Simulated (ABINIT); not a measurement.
A calculation with ABINIT 10.8.3 (patched build) of SnGe (ASE script, structure from a POSCAR):

File run.py:

```python
import json, os
import numpy as np
from ase.units import GPa
from ase.calculators.abinit import Abinit, AbinitProfile
from ase.io import read

atoms = read('POSCAR')

profile = AbinitProfile(command='abinit', pp_paths=[os.path.abspath('pseudos')])
params = dict(
    pps='pawxml', xc='PBE',
    ecut=598.6505,
    pawecutdg=1197.301,
    pawxcdev=0,
    kptopt=1,
    ngkpt=[8, 8, 8],
    nshiftk=1,
    shiftk=[0.0, 0.0, 0.0],
    ixc=11,
    nband=18,
    occopt=3,
    tsmear=0.05,
    nstep=100,
    tolvrs=1e-09,
    prtwf=0,
    prtden=0,
)

atoms.calc = Abinit(profile=profile, directory='run', **params)
energy = atoms.get_potential_energy()
forces = atoms.get_forces()
stress = atoms.get_stress()
print(f'energy {energy:.6f} eV')
print('forces (eV/A)')
print(np.round(forces, 5))
print('stress (GPa, Voigt, tension positive)', np.round(stress / GPa, 4))
json.dump(dict(energy=energy, forces=forces.tolist(), stress=stress.tolist(), cell=atoms.cell.tolist(), frac=atoms.get_scaled_positions(wrap=False).tolist()), open('results.json', 'w'))
```

Contents of POSCAR:

```
SnGe
1.0
    0.0000000000      2.9011000000      2.9011000000
    2.9011000000      0.0000000000      2.9011000000
    2.9011000000      2.9011000000      0.0000000000
Sn Ge
1 1
Direct
    0.5000000000      0.5000000000      0.5000000000
    0.0000000000      0.0000000000      0.0000000000
```

Potentials or basis: JTH PAW PBE v2.0.

The run is started by

```console
$ python run.py
```

The cell was built by a generator and needn't be a form met in nature.

**Question.** Write the same calculation in another form: native input, structure from a POSCAR.

**Answer.** As run:

run.abi

```
# Pseudopotentials
pp_dirpath "./"
pseudos "Sn.GGA_PBE-JTH.xml, Ge.GGA_PBE-JTH.xml"

# Structure
structure "poscar:POSCAR"
natom 2

# Plane-wave basis
ecut 22.0
pawecutdg 44.0
pawxcdev 0

# k points
kptopt 1
ngkpt 8 8 8
nshiftk 1
shiftk 0.0 0.0 0.0

# Exchange and correlation
ixc 11

# Bands and occupations
nband 18
occopt 3
tsmear 0.00183747

# SCF cycle
nstep 100
tolvrs 1.0e-9

# Output
iomode 3
prtwf 0
prtden 0
prteig 0
prtebands 0
enunit 2
```

File POSCAR:

```
SnGe
1.0
    0.0000000000      2.9011000000      2.9011000000
    2.9011000000      0.0000000000      2.9011000000
    2.9011000000      2.9011000000      0.0000000000
Sn Ge
1 1
Direct
    0.5000000000      0.5000000000      0.5000000000  Sn
    0.0000000000      0.0000000000      0.0000000000  Ge
```

Potentials or basis: JTH PAW PBE v2.0.

Run with:

```bash
$ abinit run.abi > log 2>&1
```

Both were run:

|  | ASE script, structure from a POSCAR | native input, structure from a POSCAR |
| --- | --- | --- |
| Pressure | -0.2 GPa | -0.2 GPa |
| Band gap on the k mesh | none (metal or under the smearing width) | none (metal or under the smearing width) |
| Valence electrons inside the program's atomic spheres | Sn 11.87; Ge 12.23 | Sn 11.87; Ge 12.23 |

Keys that steer only the numerical path or the files written may differ.

Time and hardware: of two timed runs behind this (PBE single point; inputs of 2 atoms), the shorter took 43 s of wall time and the longer 44 s, on one thread of Arm Neoverse V1. The hosts were shared, so the times are rough.
